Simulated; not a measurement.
The cell was built from the rocksalt type and relaxed in the same program, and has space group Fm-3m; it needn't be a known or the stable phase.

An input for MoC and the output that it gave: DFT, PBE, all-electron LAPW, scalar-relativistic.

```yaml
crystal:
  lattice:
    - [0.0, 2.1839327114, 2.1839327114]
    - [2.1839327114, 0.0, 2.1839327114]
    - [2.1839327114, 2.1839327114, 0.0]
  atoms:
    - { symbol: Mo, position: [0.0, 0.0, 0.0] }
    - { symbol: C, position: [0.5, 0.5, 0.5] }
kpoints:
  mp_grid: { grid: [16, 16, 16] }
  band_path:
    path:
      - [0.0, 0.0, 0.0]
      - [0.5, 0.0, 0.5]
      - [0.625, 0.25, 0.625]
      - [0.375, 0.375, 0.75]
      - [0.0, 0.0, 0.0]
      - [0.5, 0.5, 0.5]
      - [0.5, 0.25, 0.75]
      - [0.5, 0.0, 0.5]
    npoints: 8
scf:
  occupations: { method: fermi_dirac, width: 0.08 }
hamiltonian:
  xc: pbe
  pseudopotentials: { kind: all_electron, lapw: { basis_error: 0.00025 } }
output:
  forces: true
  stress: true
  eigenvalues: true
  populations: true
  dos: { projected: true, de: 0.2, e_range: [-14, 8] }
```

What the program printed:

```
Mo: projections on atomic orbitals take those of the free atom 1s2 2s2 2p6 3s2 3p6 3d10 4s2 4p6 4d5 5s1, of charge +0.00 (hamiltonian.pseudopotentials.projection_atoms)
C: projections on atomic orbitals take those of the free atom 1s2 2s2 2p2, of charge +0.00 (hamiltonian.pseudopotentials.projection_atoms)
LAPW: plane waves up to 9.686 Å⁻¹, error target 2.5e-4 eV per atom; small_component_spin mean_spin; C in spheres of 0.956 Å, 6 of its electrons in bands, Dirac shells []; Mo in spheres of 1.228 Å, 32 of its electrons in bands, Dirac shells []
Engine: dft
Pseudopotentials: kind: all_electron
Pseudopotential: Mo, LAPW, valence charge 32, Koelling and Harmon's equation, gaussian nucleus
Pseudopotential: C, LAPW, valence charge 6, Koelling and Harmon's equation, gaussian nucleus
Functional definition: PBE
  parameter kappa = 0.804
  parameter beta = 0.06672455060314922
  exchange = pbe_x(kappa = kappa, mu = beta*pi^2/3)
  correlation = pbe_c(beta = beta)
Crystal: 2 atoms, lattice volume = 20.833 Å³
Basis set: ecut = 357.4554532326239 eV, 331 PW (Γ), exchange–correlation at level 2
Bands: 23, of which v1, the nominal top of the filled ones, is band 19 counted from 1 (18 counted from 0)
Symmetry: 48 space group operations
Space group: Fm-3m (ITA 225), of the structure as read, at distance tolerance 2.8e-5 Å
k-points: 145 of 4096
Non-local potential: Mo, projectors of the file, none
Non-local potential: C, projectors of the file, none
Initial density: superposition of atomic densities (chi_scale 0.1, normalization cell, long waves kept (reshape's long-wave potential 0.00 eV rms))
Initial wavefunctions: plane waves of lowest kinetic energy (no species holds an atomic orbital)
Functional: x = pbe(κ = 0.804, μ = 0.2195149727645171), c = pbe(β = 0.06672455060314922)
iter 1 solved again at ethr=2.45e-2 eV; its pass at ethr=1.00e-1 eV (dr2=9.32e0 eV) is discarded
SCF iter   1: F=—  HF=-111218.016183 eV  |F-HF|=—  |Δ(HF+E_count)|=         —  Δρ=1.90e-1  dr2=9.32e0  ethr=2.45e-2  ⟨swp⟩=2.0  Hψ=38800  notcnv=0
automatic band count: the SCF goes on with 27 bands, as 23 were too few: the levels above may hold too much charge
preconditioner: auto → Kerker (q_TF=auto, 3.016 Å⁻¹)  [metal: Δε(μ)=0.023 eV  Ē_g=15.028 eV  σ=0.080 eV  W_gap=0.07  n_scr=14 (ndim 8)  ℏωp=25.7 eV  f_vac=0.000  D(μ)=1.10/eV (n_scr^D=14)]
iter 2 solved again at ethr=1.68e-4 eV; its pass at ethr=2.45e-2 eV (dr2=6.39e-2 eV) is discarded
SCF iter   2: F=—  HF=-111214.550120 eV  |F-HF|=—  |Δ(HF+E_count)|=    3.47e0  Δρ=2.94e-2  dr2=6.39e-2  ethr=1.68e-4  ⟨swp⟩=2.1  Hψ=19089  notcnv=0
SCF iter   3: F=—  HF=-111214.425658 eV  |F-HF|=—  |Δ(HF+E_count)|=   1.24e-1  Δρ=3.74e-2  dr2=3.88e-1  ethr=1.68e-4  ⟨swp⟩=3.0  Hψ=12522  notcnv=0
SCF iter   4: F=—  HF=-111214.445260 eV  |F-HF|=—  |Δ(HF+E_count)|=         —  Δρ=1.74e-2  dr2=5.82e-2  ethr=1.68e-4  ⟨swp⟩=2.1  Hψ=11909  notcnv=0
the basis was enlarged: its passes take 273.6 KiB over the memory plan, 1 of 1 planned eigensolver slots
SCF iter   5: F=—  HF=-111214.398504 eV  |F-HF|=—  |Δ(HF+E_count)|=   4.68e-2  Δρ=8.18e-3  dr2=1.22e-2  ethr=1.53e-4  ⟨swp⟩=2.0  Hψ=10217  notcnv=0
SCF iter   6: F=—  HF=-111214.390447 eV  |F-HF|=—  |Δ(HF+E_count)|=   8.06e-3  Δρ=1.16e-3  dr2=3.69e-4  ethr=3.20e-5  ⟨swp⟩=2.0  Hψ=11089  notcnv=0
SCF iter   7: F=—  HF=-111214.390403 eV  |F-HF|=—  |Δ(HF+E_count)|=   4.43e-5  Δρ=3.54e-4  dr2=3.12e-5  ethr=9.71e-7  ⟨swp⟩=2.0  Hψ=10999  notcnv=0
SCF iter   8: F=—  HF=-111214.390401 eV  |F-HF|=—  |Δ(HF+E_count)|=   2.40e-6  Δρ=9.23e-5  dr2=2.07e-6  ethr=8.22e-8  ⟨swp⟩=2.0  Hψ=10994  notcnv=0
SCF iter   9: F=—  HF=-111214.390400 eV  |F-HF|=—  |Δ(HF+E_count)|=   6.04e-7  Δρ=4.89e-5  dr2=6.56e-7  ethr=5.45e-9  ⟨swp⟩=2.0  Hψ=10994  notcnv=0
SCF iter  10: F=-111214.390400 eV  HF=-111214.390400 eV  |F-HF|=8.37e-8  |Δ(HF+E_count)|=   1.74e-7  Δρ=1.45e-5  dr2=5.89e-8  ethr=1.73e-9  ⟨swp⟩=2.0  Hψ=10994  notcnv=0
SCF 1 converged in 10 iterations: F = -111214.390400 eV  dr2 = 5.89e-8
NSCF: frozen V_eff on 57 k-points
SCF converged after 10 iterations
Free energy (F): -111214.390400 eV
Harris-Foulkes:  -111214.390400 eV  (|F-HF|=8.37e-8)
Internal energy: -111214.364181 eV  (E = F + TS)
E sigma→0 (E₀):  -111214.377291 eV
Entropy (-TS):   -0.026218 eV (-13.109 meV/atom)
Fermi energy:    22.149585 eV
--- Per-component energies (eV) ---
  E_band       = -5488.671640
  E_kinetic    = 115210.417942
  E_xc         = -3518.340177
  E_electrostatic = -222906.441947  (all electrons and nuclei)
  E_smearing   = -0.026218  (= −TS)
  E_closure    = 0.000000  (closes the sum)
  E_atoms      = -111194.556048  (free atoms, spherical and without spin; not in F)
  Σ components = -111214.390400   (vs F -111214.390400, Δ=0.00e0)
  Basis errors (estimates in eV, not in F): energy 9.1e-5 per atom: plane waves 8.1e-5 (4.6e-5 summed), levels above the bands 7.2e-92, relativity 1.2e-8, radial functions 1.0e-5, core shells 1.6e-13; eigenvalues (radial functions only) 4.3e-6; not estimated: angular momenta, meshes, grids; target (lapw.basis_error) 2.5e-4; muffin-tin radii C 0.956 Å, Mo 1.228 Å
--- Forces (eV/Å), atoms counted from 1 ---
  atom   1  Mo    -0.00000000    -0.00000000    -0.00000000
  atom   2  C      0.00000000    -0.00000000    -0.00000000
  max |Σ_I F_I| component: 1.51e-30 eV/Å
--- Stress (GPa, compression-positive) ---
       -0.065127       0.000000       0.000000
        0.000000      -0.065127      -0.000000
        0.000000      -0.000000      -0.065127
  P = ⅓ Tr σ = -0.0651 GPa (-0.651 kbar)
--- Band table (eV; the first three rows and the last of 145) ---
  k-point 0: bands = ["-452.0244", "-354.7284", "-354.7284", "-354.7284", "-244.3206", "-196.6171", "-196.6171", "-196.6082", "-196.6082", "-196.6082", "-39.9862", "-13.7802", "-13.7802", "-13.7802", "7.7932", "19.6519", "19.6519", "19.6519", "21.1203", "21.1203", "21.5882", "21.5882", "21.5882", "30.1748", "32.5049", "43.9411", "43.9411"]
  k-point 1: bands = ["-452.0244", "-354.7284", "-354.7284", "-354.7284", "-244.3206", "-196.6171", "-196.6171", "-196.6082", "-196.6082", "-196.6082", "-39.9830", "-13.8071", "-13.7828", "-13.7828", "7.8925", "19.3310", "19.5900", "19.5900", "20.3684", "20.3684", "21.7194", "22.5925", "22.5925", "30.3540", "32.7207", "43.1980", "43.5545"]
  k-point 2: bands = ["-452.0244", "-354.7284", "-354.7284", "-354.7284", "-244.3206", "-196.6171", "-196.6171", "-196.6082", "-196.6082", "-196.6082", "-39.9739", "-13.8833", "-13.7905", "-13.7905", "8.1825", "18.5795", "18.9608", "18.9608", "20.2535", "20.2535", "21.9704", "23.8962", "23.8962", "30.8111", "33.2942", "41.8020", "42.4467"]
  k-point 144: bands = ["-452.0244", "-354.7284", "-354.7284", "-354.7284", "-244.3206", "-196.6171", "-196.6171", "-196.6082", "-196.6082", "-196.6082", "-39.8737", "-14.1996", "-14.1996", "-14.0249", "10.1283", "16.6573", "16.8215", "16.8215", "22.7677", "22.7677", "23.8125", "26.1103", "26.2916", "34.9318", "34.9318", "35.5490", "39.0395"]
--- Löwdin populations: 2 sites ---
  site symbol       q [e]
     0     Mo     41.3072
     1      C      6.6445
  spilling = 0.001006 (of n_electrons = 48.000000)
```

Run time: the run behind this (2 atoms in its input) took 43 s of wall time on one thread (processor not recorded). The program was a development build.
